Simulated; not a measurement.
Computed with an electronic-structure code, DFT PBE, scalar-relativistic, plane waves, PAW. All cells share a 420 eV cutoff and Γ-centred k meshes spaced at most about 0.3 Å⁻¹ (about 0.25 or finer for metals, 2π included). No spin polarisation.

Temperature and zero-point effects are left out.

Two relaxed structures of TaW₄:

A.

```
Ta W
1.0
    -3.01911    3.01911    2.31683
     3.01911   -3.01911    2.31683
     3.01911    3.01911   -2.31683
Ta W
1 4
Cartesian
  0.0000 0.0000 0.0000
  1.8012 0.5340 2.3168
  1.2179 2.4851 0.0000
  -0.5340 1.8012 2.3168
  3.5532 1.2179 0.0000
```

B.

```
Ta W
1.0
     2.26646    1.30854    4.62674
    -2.26646    1.30854    4.62674
     0.00000   -2.61708    4.62674
Ta W
1 4
Cartesian
  0.0000 0.0000 6.9401
  0.0000 0.0000 12.5078
  0.0000 0.0000 1.3725
  0.0000 0.0000 4.1402
  0.0000 0.0000 9.7401
```

Problem. Which form is favoured at zero pressure, and by what margin per atom?

Solution. B is lower, by 0.36 eV/atom. A has space group I4/m (No. 87), 16.9 Å³/atom and no gap on its mesh; B has Ta and W ordered on bcc sites, space group R-3m (No. 166), 16.5 Å³/atom and no gap. Counting all near atoms (those within 1.25 times the shortest distance at each site; a plus sign parts nearer from farther groups), A has Ta 12, W 12 and B has Ta 8+6, W 8+6. Both come from invented guesses.

Spin–orbit coupling, which can matter for Ta and W, is left out. Cells relaxed within their symmetry can be saddle points.
